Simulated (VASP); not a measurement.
## MgSe (zincblende): one r²SCAN single-point calculation in two programs

```cif
data_structure
_symmetry_space_group_name_H-M 'P 1'
_symmetry_Int_Tables_number 1
_cell_length_a 4.2052
_cell_length_b 4.2052
_cell_length_c 4.2052
_cell_angle_alpha 60.000
_cell_angle_beta 60.000
_cell_angle_gamma 60.000
_cell_volume 52.58
loop_
_atom_site_label
_atom_site_type_symbol
_atom_site_fract_x
_atom_site_fract_y
_atom_site_fract_z
_atom_site_occupancy
Mg1 Mg 0.00000 0.00000 0.00000 1
Se1 Se 0.25000 0.25000 0.25000 1
```

The two codes use different PAW datasets and cutoffs. VASP's cell holds 8 valence electrons and the unnamed code's 26. The unnamed code's stress includes a Pulay correction; VASP's doesn't.

Cutoffs: 520 eV in VASP, 500 eV in the unnamed code. k meshes: 8×8×8 and 8×8×8.

```tsv
	VASP	unnamed code
gap between bands v and c	3.32 eV	3.33 eV
least direct gap	3.32 eV	3.33 eV
pressure	-0.2 GPa	0.0 GPa
```

Band v is the last that the valence electrons fill when counted band by band, and c is the next. Levels in eV from the top of v, the unnamed code:

```tsv
point	v−1	v	c	c+1
Γ	0.00	0.00	3.33	7.79
X	-1.11	-1.11	3.89	5.52
K	-1.94	-0.88	4.81	7.02
L	-0.37	-0.37	4.92	7.54
W	-1.89	-1.39	5.66	7.91
```

VASP:

| point | v−1 | v | c | c+1 |
| --- | --- | --- | --- | --- |
| Γ | 0.00 | 0.00 | 3.32 | 7.77 |
| X | -1.12 | -1.12 | 3.88 | 5.51 |
| K | -1.94 | -0.89 | 4.80 | 7.00 |
| L | -0.37 | -0.37 | 4.90 | 7.52 |
| W | -1.90 | -1.39 | 5.66 | 7.88 |

Timing: a run of the r2SCAN single point behind this (2 atoms in its input) needed 34 s of wall time on one MPI rank of Intel Xeon Platinum 8488C. Command: `mpirun -np 1 vasp_std`. The host was shared with other jobs.
